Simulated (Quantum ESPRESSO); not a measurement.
# BP, zinc blende or diamond type, strained in the (001) plane: a series in biaxial strain in the plane, part 5 of 6

Wanted: a table for BP, zinc blende or diamond type, strained in the (001) plane against biaxial strain in the plane, and what can be fitted to it.

Quantum ESPRESSO 7.5; plane-wave DFT, PBE, GBRV ultrasoft pseudopotentials.

So far. Step 6 (Variable-cell relaxation, -3 %):  The last row is no step: it is a fresh SCF in the final cell with a new plane-wave basis, -0 meV from the row before. Step 9 (Relaxing cell and ions, 3 %):  The last row is no step: it is a fresh SCF in the final cell with a new plane-wave basis, +0 meV from the row before.

## (10) Self-consistent run, 3 %

m7.scf.in

```
&control
  prefix = 'm7.scf'
  outdir = './out'
  pseudo_dir = './pseudo'
  calculation = 'scf'
  tprnfor = .true.
/
&system
  ibrav = 0
  nat = 4
  ntyp = 2
  ecutwfc = 40
  ecutrho = 200
  occupations = 'fixed'
  nbnd = 12
/
&electrons
  conv_thr = 1e-09
  mixing_beta = 0.6
  electron_maxstep = 120
/
ATOMIC_SPECIES
  B   10.8100  b_pbe_v1.4.uspp.F.UPF
  P   30.9738  p_pbe_v1.5.uspp.F.UPF
CELL_PARAMETERS angstrom
  3.31130416000000 0.00000000000000 0.00000000000000
  0.00000000000000 3.31130416000000 0.00000000000000
  0.00000000000000 0.00000000000000 4.48736256000000
ATOMIC_POSITIONS crystal
  B   0.000000000000 0.000000000000 0.000000000000
  P   0.500000000000 0.000000000000 0.250000453100
  B   0.500000000000 0.500000000000 0.500000000000
  P   0.000000000000 0.500000000000 0.749999546900
K_POINTS automatic
  8 8 6 0 0 0
```

The run is started by

```bash
OMP_NUM_THREADS=1 mpirun -n 4 pw.x -nk 4 -in m7.scf.in > m7.scf.out
```

The program printed:

```text
[banner, memory and clock lines left out]
Program PWSCF v.7.5 starts
[...]
Message from routine setup:
[...]
number of electrons       =        16.00
     number of Kohn-Sham states=           12
     kinetic-energy cutoff     =      40.0000  Ry
     charge density cutoff     =     200.0000  Ry
[...]
number of k points=    60
[...]
Dense  grid:    15827 G-vectors     FFT dimensions: (  30,  30,  40)
[...]
Starting wfcs are   16 randomized atomic wfcs
[...]
estimated scf accuracy    <       0.26782233 Ry
[...]
estimated scf accuracy    <       0.02554576 Ry
[...]
estimated scf accuracy    <       0.00188846 Ry
[...]
estimated scf accuracy    <       0.00022498 Ry
[...]
estimated scf accuracy    <       0.00003025 Ry
[...]
estimated scf accuracy    <       0.00000115 Ry
[...]
estimated scf accuracy    <       0.00000024 Ry
[...]
estimated scf accuracy    <          1.0E-08 Ry
[...]
highest occupied, lowest unoccupied level (ev):     8.7887    9.4950
!    total energy              =     -43.94000280 Ry
     estimated scf accuracy    <          1.0E-09 Ry
[...]
one-electron contribution =      12.54325300 Ry
     hartree contribution      =       2.62478575 Ry
     xc contribution           =     -17.84752428 Ry
     ewald contribution        =     -41.26051727 Ry
     convergence has been achieved in   9 iterations
[...]
Total force =     0.000005     Total SCF correction =     0.000004
[...]
```

The job ended after 3.5 s (4 MPI ranks of Intel Xeon 6975P-C (Granite Rapids), shared host; peak memory 0.29 GiB; 13 s of CPU time).

This step gave:

```
free energy                          : -597.8342 eV
valence top, on the run's zero       : 8.789 eV
conduction bottom, on the run's zero : 9.495 eV
gap by band count                    : 0.7064 eV
```

## (11) Complex bands with pwcond.x, 3 %

m7.cbs.in

```
&inputcond
  outdir = './out'
  prefixl = 'm7.scf'
  band_file = 'm7.cbs'
  ikind = 0
  ewind = 4.0
  epsproj = 1e-05
  nz1 = 7
  energy0 = 3.5
  denergy = -0.1
/
3
  0.00000000 0.00000000 1.00000000
  0.50000000 0.00000000 1.00000000
  0.50000000 0.50000000 1.00000000
46
```

The run is started by

```bash
OMP_NUM_THREADS=1 mpirun -n 4 pwcond.x -in m7.cbs.in > m7.cbs.out
```

The program printed:

```text
[banner, memory and clock lines left out]
Program PWCOND v.7.5 starts
[citation notice left out]

[...]
./out/m7.scf.save/

     IMPORTANT: XC functional enforced from input :
     Exchange-correlation= PBE
                           (   1   4   3   4   0   0   0)
     Any further DFT definition will be discarded
     Please, verify this is what you really want

     Reading collected, re-writing distributed wavefunctions

===== INPUT FILE containing the left lead =====

     GEOMETRY:

     lattice parameter (alat)  =       6.2575  a.u.
[...]
-0.0865593  -0.0000000   3.4000000
  -0.0865858  -0.0000000   3.4000000
  -0.3804067   0.0000000   3.4000000
[... further energies and points left out ...]
---  E-Ef =   -0.9000000  k =    0.5000000   0.5000000
---  ie =         45  ik =          3
 Nchannels of the left tip =            0
 Right moving states:
   k1(2pi/a)   k2(2pi/a)   E-Ef (eV)
 Left moving states:
   k1(2pi/a)   k2(2pi/a)   E-Ef (eV)

---  E-Ef =   -1.0000000  k =    0.5000000   0.5000000
---  ie =         46  ik =          3
 Nchannels of the left tip =            0
 Right moving states:
   k1(2pi/a)   k2(2pi/a)   E-Ef (eV)
 Left moving states:
   k1(2pi/a)   k2(2pi/a)   E-Ef (eV)

[...]
```

Elapsed: 32 s, on 4 MPI ranks; peak memory 0.26 GiB; 2.1 min of CPU time.

K across = (0, 0) in the cell's reciprocal vectors; values within 0.0025 1/Å of each other count once, columns are sorted by size at each energy, a dash where no further value was kept. Im kz of the slowest decaying states against energy, zero at the highest filled level of the SCF mesh:

| energy (eV) | decay 1 (Å⁻¹) | decay 2 (Å⁻¹) | decay 3 (Å⁻¹) |
| --- | --- | --- | --- |
| -1.00 | 0.69 | 1.79 | 1.84 |
| -0.90 | 0.669 | 1.78 | 1.83 |
| -0.80 | 0.649 | 1.77 | 1.82 |
| -0.60 | 0.605 | 1.76 | 1.81 |
| -0.50 | 0.582 | 1.75 | 1.80 |
| -0.40 | 0.557 | 1.74 | 1.79 |
| -0.30 | 0.079 | 0.532 | 1.73 |
| -0.10 | 0.138 | 0.477 | 1.72 |
| 0.00 | 0.011 | 0.157 | 0.447 |
| 0.10 | 0.092 | 0.173 | 0.415 |
| 0.20 | 0.129 | 0.186 | 0.379 |
| 0.30 | 0.157 | 0.197 | 0.34 |
| 0.50 | 0.199 | 0.214 | 0.243 |
| 0.60 | 0.174 | 0.216 | 0.221 |
| 0.70 | 0.031 | 0.227 | 0.231 |
| 0.80 | 0.231 | 0.245 | 1.65 |
| 0.90 | 0.03 | 0.235 | 0.258 |
| 1.10 | 0.24 | 0.28 | 1.62 |
| 1.20 | 0.241 | 0.29 | 1.62 |
| 1.30 | 0.241 | 0.3 | 1.61 |
| 1.40 | 0.241 | 0.308 | 1.6 |
| 1.60 | 0.238 | 0.324 | 1.58 |
| 1.70 | 0.235 | 0.331 | 1.58 |
| 1.80 | 0.232 | 0.338 | 1.57 |
| 1.90 | 0.228 | 0.344 | 1.56 |
| 2.00 | 0.223 | 0.35 | 1.55 |
| 2.20 | 0.21 | 0.36 | 1.53 |
| 2.30 | 0.203 | 0.365 | 1.53 |
| 2.40 | 0.194 | 0.37 | 1.52 |
| 2.50 | 0.184 | 0.374 | 1.51 |
| 2.60 | 0.172 | 0.379 | 1.50 |
| 2.80 | 0.143 | 0.387 | 1.49 |
| 2.90 | 0.124 | 0.391 | 1.48 |
| 3.00 | 0.099 | 0.104 | 0.395 |
| 3.10 | 0.065 | 0.153 | 0.399 |
| 3.30 | 0.214 | 0.407 | 1.44 |
| 3.40 | 0.234 | 0.411 | 1.44 |
| 3.50 | 0.251 | 0.416 | 1.43 |

## (12) Variable-cell relaxation, 4 %

m8.relax.in

```
&control
  prefix = 'm8.relax'
  outdir = './out'
  pseudo_dir = './pseudo'
  nstep = 40
  forc_conv_thr = 0.001
  calculation = 'vc-relax'
/
&system
  ibrav = 0
  nat = 4
  ntyp = 2
  ecutwfc = 50
  ecutrho = 250
  occupations = 'fixed'
/
&electrons
  conv_thr = 1e-10
  mixing_beta = 0.6
  electron_maxstep = 120
/
&ions
/
&cell
  cell_dofree = 'z'
  press_conv_thr = 0.3
/
ATOMIC_SPECIES
  B   10.8100  b_pbe_v1.4.uspp.F.UPF
  P   30.9738  p_pbe_v1.5.uspp.F.UPF
CELL_PARAMETERS angstrom
  3.34345274432000 0.00000000000000 0.00000000000000
  0.00000000000000 3.34345274432000 0.00000000000000
  0.00000000000000 0.00000000000000 4.54592572100000
ATOMIC_POSITIONS crystal
  B   0.000000000000 0.000000000000 0.000000000000
  P   0.500000000000 0.000000000000 0.250000559700
  B   0.500000000000 0.500000000000 0.500000000000
  P   0.000000000000 0.500000000000 0.749999440300
K_POINTS automatic
  8 8 6 0 0 0
```

The run is started by

```bash
OMP_NUM_THREADS=1 mpirun -n 4 pw.x -nk 4 -in m8.relax.in > m8.relax.out
```

The program printed:

```text
[banner, memory and clock lines left out]
Program PWSCF v.7.5 starts
[...]
Message from routine setup:
[...]
number of electrons       =        16.00
     number of Kohn-Sham states=            8
     kinetic-energy cutoff     =      50.0000  Ry
     charge density cutoff     =     250.0000  Ry
[...]
number of k points=    60
[...]
Dense  grid:    22931 G-vectors     FFT dimensions: (  32,  32,  45)
[...]
Starting wfcs are   16 randomized atomic wfcs
[...]
estimated scf accuracy    <       0.22355405 Ry
[...]
estimated scf accuracy    <       0.01286093 Ry
[...]
estimated scf accuracy    <       0.00175823 Ry
[...]
estimated scf accuracy    <       0.00017691 Ry
[...]
estimated scf accuracy    <       0.00075557 Ry
[...]
estimated scf accuracy    <       0.00004343 Ry
[...]
estimated scf accuracy    <       0.00000477 Ry
[...]
estimated scf accuracy    <       0.00000986 Ry
[...]
estimated scf accuracy    <       0.00000003 Ry
[...]
estimated scf accuracy    <       0.00000006 Ry
[...]
estimated scf accuracy    <       0.00000002 Ry
[...]
estimated scf accuracy    <          6.4E-09 Ry
[...]
estimated scf accuracy    <          4.8E-09 Ry
[...]
estimated scf accuracy    <          1.3E-09 Ry
[...]
highest occupied level (ev):     8.3471
!    total energy              =     -43.93404823 Ry
     estimated scf accuracy    <          6.8E-11 Ry
[...]
one-electron contribution =      11.95823834 Ry
     hartree contribution      =       2.68914929 Ry
     xc contribution           =     -17.76414279 Ry
     ewald contribution        =     -40.81729307 Ry
     convergence has been achieved in  15 iterations
[...]
Total force =     0.000001     Total SCF correction =     0.000001
[...]
estimated scf accuracy    <       0.00002287 Ry
[...]
estimated scf accuracy    <       0.00000086 Ry
[...]
estimated scf accuracy    <       0.00000018 Ry
[...]
estimated scf accuracy    <       0.00000010 Ry
[...]
estimated scf accuracy    <          7.1E-09 Ry
[...]
estimated scf accuracy    <       0.00000001 Ry
[...]
estimated scf accuracy    <          3.9E-09 Ry
[...]
estimated scf accuracy    <          1.4E-10 Ry
[...]
estimated scf accuracy    <          1.9E-10 Ry
[...]
estimated scf accuracy    <          2.8E-10 Ry
[...]
highest occupied level (ev):     8.4995
!    total energy              =     -43.93473576 Ry
     estimated scf accuracy    <          1.9E-11 Ry
[...]
one-electron contribution =      12.11098134 Ry
     hartree contribution      =       2.67009425 Ry
     xc contribution           =     -17.78406469 Ry
     ewald contribution        =     -40.93174667 Ry
     convergence has been achieved in  11 iterations
[...]
Total force =     0.000001     Total SCF correction =     0.000000
[...]
estimated scf accuracy    <       0.00002814 Ry
[...]
estimated scf accuracy    <       0.00000106 Ry
[...]
estimated scf accuracy    <       0.00000024 Ry
[...]
estimated scf accuracy    <       0.00000012 Ry
[...]
estimated scf accuracy    <          1.2E-09 Ry
[...]
estimated scf accuracy    <          6.0E-09 Ry
[...]
estimated scf accuracy    <          4.5E-11 Ry
[...]
estimated scf accuracy    <          2.3E-11 Ry
[...]
estimated scf accuracy    <          2.4E-12 Ry
[...]
estimated scf accuracy    <          1.4E-12 Ry
[...]
highest occupied level (ev):     8.6692
!    total energy              =     -43.93500596 Ry
     estimated scf accuracy    <          8.6E-14 Ry
[...]
one-electron contribution =      12.28265081 Ry
     hartree contribution      =       2.64840482 Ry
     xc contribution           =     -17.80610111 Ry
     ewald contribution        =     -41.05996047 Ry
     convergence has been achieved in  11 iterations
[...]
Total force =     0.000001     Total SCF correction =     0.000000
[...]
estimated scf accuracy    <       0.00000002 Ry
[...]
estimated scf accuracy    <          1.0E-09 Ry
[...]
estimated scf accuracy    <          1.7E-10 Ry
[...]
estimated scf accuracy    <          4.3E-11 Ry
[...]
estimated scf accuracy    <          1.6E-10 Ry
[...]
estimated scf accuracy    <          1.5E-12 Ry
[...]
highest occupied level (ev):     8.6734
!    total energy              =     -43.93500611 Ry
     estimated scf accuracy    <          4.8E-13 Ry
[...]
one-electron contribution =      12.28693427 Ry
     hartree contribution      =       2.64786008 Ry
     xc contribution           =     -17.80664628 Ry
     ewald contribution        =     -41.06315418 Ry
     convergence has been achieved in   7 iterations
[...]
Total force =     0.000001     Total SCF correction =     0.000000
[...]
number of electrons       =        16.00
     number of Kohn-Sham states=            8
     kinetic-energy cutoff     =      50.0000  Ry
     charge density cutoff     =     250.0000  Ry
[...]
number of k points=    60
[...]
Dense  grid:    22523 G-vectors     FFT dimensions: (  32,  32,  45)
[...]
Starting wfcs are   16 randomized atomic wfcs
[...]
estimated scf accuracy    <       0.26911007 Ry
[...]
estimated scf accuracy    <       0.02221112 Ry
[...]
estimated scf accuracy    <       0.00206704 Ry
[...]
estimated scf accuracy    <       0.00052751 Ry
[...]
estimated scf accuracy    <       0.00004092 Ry
[...]
estimated scf accuracy    <       0.00000963 Ry
[...]
estimated scf accuracy    <       0.00000666 Ry
[...]
estimated scf accuracy    <       0.00000013 Ry
[...]
estimated scf accuracy    <       0.00000018 Ry
[...]
estimated scf accuracy    <       0.00000014 Ry
[...]
estimated scf accuracy    <          9.9E-10 Ry
[...]
estimated scf accuracy    <       0.00000001 Ry
[...]
estimated scf accuracy    <          8.2E-09 Ry
[...]
estimated scf accuracy    <          2.7E-11 Ry
[...]
highest occupied level (ev):     8.6734
!    total energy              =     -43.93498950 Ry
     estimated scf accuracy    <          7.8E-13 Ry
[...]
one-electron contribution =      12.28697472 Ry
     hartree contribution      =       2.64785166 Ry
     xc contribution           =     -17.80666170 Ry
     ewald contribution        =     -41.06315418 Ry
     convergence has been achieved in  15 iterations
[...]
Total force =     0.000001     Total SCF correction =     0.000000
[...]
```

Run time: 19 s. Hardware: 4 MPI ranks; peak memory 0.35 GiB; 75 s of CPU time.

Relaxation path:

| step | energy less that of the first step (eV) | largest force (eV/Å) | volume (Å³) |
| --- | --- | --- | --- |
| 1 | 0.0000 | 0.0000 | 50.82 |
| 2 | -0.0094 | 0.0000 | 50.41 |
| 3 | -0.0130 | 0.0000 | 49.96 |
| 4 | -0.0130 | 0.0000 | 49.94 |
| 5 | -0.0128 | 0.0000 | 49.94 |

| conventional cell, symmetrised | before | after | change |
| --- | --- | --- | --- |
| a (Å) | 3.343 | 3.343 | -0.0 % |
| b (Å) | 3.343 | 3.343 | -0.0 % |
| c (Å) | 4.546 | 4.468 | -1.7 % |
| volume (Å³/atom) | 12.70 | 12.49 | -1.7 % |

Final coordinates:

```xyz
4
Lattice="3.3435 0.0000 0.0000 0.0000 3.3435 0.0000 0.0000 0.0000 4.4678" Properties=species:S:1:pos:R:3 pbc="T T T"
B     0.0000    0.0000    0.0000
P     1.6717    0.0000    1.1169
B     1.6717    1.6717    2.2339
P     0.0000    1.6717    3.3508
```

 The last row is no step: it is a fresh SCF in the final cell with a new plane-wave basis, +0 meV from the row before.

Numbers from this step:

```
free energy                    : -597.7660 eV
valence top, on the run's zero : 8.673 eV
```

(Continued in part 6 of 6.)

[Logs are printed without paths, hosts, clocks, repeated set-up lines and the standing remarks that a program may print on its own settings, such as how far it seeks lower states.]

[Hosts, paths, dates, database ids (printed as entryN), source tags and the programs' standing remarks are cut or masked in the printed files.]

[Maps of the electrostatic potential energy from the unnamed code leave out the sawtooth potential of an applied field or a dipole correction, so their vacuum need not be flat; planar profiles and work functions include it.]
